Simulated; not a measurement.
A run of the program is set up as follows.

The input input.yaml:

```yaml
crystal:
  lattice:
    - [3.66317621, 0.0, 0.0]
    - [0.0, 3.66317621, 0.0]
    - [0.0, 0.0, 3.66317621]
  atoms:
    - { symbol: Sn, position: [0.0, 0.0, 0.0] }
    - { symbol: S, position: [0.5, 0.5, 0.5] }
hamiltonian:
  xc: rpbe
  pseudopotentials: { kind: paw }
  dispersion: d3bj
kpoints:
  mp_grid: { grid: [7, 7, 7] }
scf:
  occupations: { method: fermi_dirac, width: 0.05 }
output:
  forces: true
  stress: true
  eigenvalues: true
  write_density: true
  write_potential: true
  elf: true
  volumetric_format: npy
relax:
  f_tol: 0.01
  max_steps: 40
  cell: { stress_tol: 0.05 }
```

Potentials or basis: built-in PAW.

The run is started by

```sh
$ dft run input.yaml --threads 2 --pin off --max-ram 5632MiB --backend cpu --events-out ev --progress --plain --runs-dir out
```

Q: What does it give for the band gap on the k mesh?

A: None (metal or under the smearing width).

Q: Predict the relaxed volume.

A: 16.79 Å³/atom.

Q: Predict the relaxed cell.

A: a = 3.226 Å, b = 3.226 Å, c = 3.226 Å, α = 90.00°, β = 90.00°, γ = 90.00°.

Q: Estimate the space group after relaxing (to 0.05 Å).

A: Pm-3m (No. 221).

Final structure:
```xyz
2
Lattice="3.2262 0.0000 0.0000 0.0000 3.2262 0.0000 0.0000 0.0000 3.2262" Properties=species:S:1:pos:R:3 pbc="T T T"
Sn    0.0000    0.0000    0.0000
S     1.6131    1.6131    1.6131
```

Caveat: the volume moved by over 15 %; pairwise dispersion overbinds metals, which lowers pressure and volume; the PAW data sets come from PBE, with cores solved anew for the run's functional, which leaves a small shift of forces and pressure.

Timing: the RPBE+D3(BJ) cell relaxation behind this (2 atoms in its input) took 4.6 s on 2 threads of Arm Neoverse V1, with a peak memory of 0.31 GiB. The host was shared, so the time is rough. The program was a development build.
